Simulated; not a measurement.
Cu Kα1 powder pattern (kinematic, no thermal factors).
2θ (°) (relative intensity): 16.19 (16), 24.13 (29), 25.05 (7), 26.60 (100), 29.29 (93), 30.64 (76), 31.60 (65), 32.72 (52), 35.01 (24), 35.11 (32), 36.35 (8), 37.22 (8), 37.37 (17), 40.17 (8), 40.62 (4), 41.30 (3), 42.65 (8), 44.48 (30), 44.65 (7), 46.29 (21), 49.22 (15), 49.43 (17), 49.99 (2), 50.97 (22), 51.41 (26), 51.74 (13), 52.77 (22), 53.42 (2), 54.79 (4), 55.09 (2), 55.37 (8), 55.49 (16), 55.67 (7), 56.12 (10), 56.27 (6), 56.34 (4), 57.16 (5), 57.49 (6), 57.63 (1), 57.91 (12), 58.09 (13), 59.47 (7), 59.52 (8), 60.45 (10), 60.54 (12), 60.75 (10), 60.77 (8), 61.24 (6), 61.85 (12), 62.14 (8), 62.44 (11), 63.80 (7), 65.13 (6), 65.42 (1), 66.00 (5), 66.57 (3), 68.58 (7), 68.74 (5), 68.91 (3), 69.93 (3), 71.00 (3), 71.94 (1), 72.55 (1), 73.04 (6), 73.35 (3), 73.91 (6), 73.96 (3), 74.22 (7), 74.50 (6), 75.78 (4), 76.62 (1), 77.19 (3), 77.68 (5), 77.96 (2), 78.11 (4), 79.52 (4), 79.74 (2), 80.44 (2), 81.25 (4), 81.52 (4), 82.01 (5), 82.44 (5), 82.94 (5), 83.47 (3), 84.48 (4), 84.80 (3), 85.46 (5), 85.55 (2), 85.71 (5), 86.06 (3), 86.12 (2), 86.30 (3), 86.77 (1), 86.95 (4), 87.93 (4), 88.14 (2), 88.19 (3), 88.47 (2), 88.60 (2), 88.66 (4), 89.36 (4), 89.51 (3), 89.72 (3)

The pattern is computed from a structure relaxed with DFT PBE, scalar-relativistic, plane waves, PAW. No spin polarisation. Its elements are Hf, O, Sn.

Q: Give the structure.

A: HfSnO₄.
Space group P1 (No. 1). a = 3.556 Å, b = 3.746 Å, c = 5.567 Å, α = 79.62°, β = 87.22°, γ = 89.67°
```
atom  site  symmetry       x       y       z
  Hf    1a         1  0.5106  0.4349  0.4871
  Sn    1a         1  0.9712  0.0662  0.0114
   O    1a         1  0.5290  0.9851  0.3274
   O    1a         1  0.0075  0.5168  0.1786
   O    1a         1  0.9956  0.4730  0.6617
   O    1a         1  0.4860  0.0240  0.8337
```

A pattern alone doesn't exclude other cells with like lines; this is the one computed.

Another cell of HfSnO4 relaxed alike, in Cmmm, lies 76 meV/atom lower, so this cell isn't the stable form at this level.

The structure comes from a generated guess; another structure or a mixture of phases may lie lower.

Wall times with 6 atoms in the input, where recorded: PBE cell relaxation (2 runs), 8.8 to 59 s each; PBE single point, 2.3 min. They ran on one thread of AMD EPYC 9R45 (Zen 5). Launch command: `dft run input.yaml --threads 1 --pin off --max-ram 2560MiB --backend cpu --events-out ev --progress --plain --runs-dir out`. The times give a sense of scale, and aren't a controlled comparison. The hosts were shared, so the times are rough. The program was a development build.
